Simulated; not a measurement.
**From formation energies to a reaction energy: Ti5WC6**

Level of theory: DFT PBE, scalar-relativistic, plane waves, PAW. Settings: cutoff 420 eV, Γ-centred meshes spaced at most about 0.3 Å⁻¹, and about 0.25 Å⁻¹ or finer for metals (2π included), Gaussian smearing. No spin polarisation.

Formation energies are uncorrected and refer to the elements' standard structures at the same level.

All energies are static (0 K, no zero-point motion). For metals, differences of a few meV/atom aren't resolved. Spin–orbit coupling, which can matter for W, is left out. The reference form of C is held partly by dispersion forces, which this level lacks.

A trial structure of Ti5WC6 (reached from: Ti and W ordered on rock salt sites; relaxed: space group P4/mmm (No. 123), a = 3.069 Å, c = 12.988 Å) has a formation energy of -0.700 eV/atom. At its composition the lowest mixture among the elements and 8 reference phases computed alike (others may be missing) consists of these:

```
      phase             source  ΔE_f (eV/atom)
TiC (Fm-3m)      textbook type          -0.831
 WC (P-6m2)  Materials Project          -0.145
```

Question: Write the balanced decomposition and find its energy per atom, per formula unit and per mole of formula units.

Answer: Balancing Ti, W and C gives Ti5WC6 → 5 TiC + WC. The left side holds 12 atoms, and the products take 10/12 (TiC) and 2/12 (WC) of them. The mixture therefore lies at 10/12 × (-0.831) + 2/12 × (-0.145) = -0.717 eV/atom. The reaction energy is -0.717 − (-0.700) = -0.017 eV/atom. Times 12 atoms that is -0.204 eV per Ti5WC6, and times 96.485 it is -20 kJ per mole of Ti5WC6. Decomposition is downhill, so the trial structure is unstable against this mixture. A margin this small is within the errors of the functional.
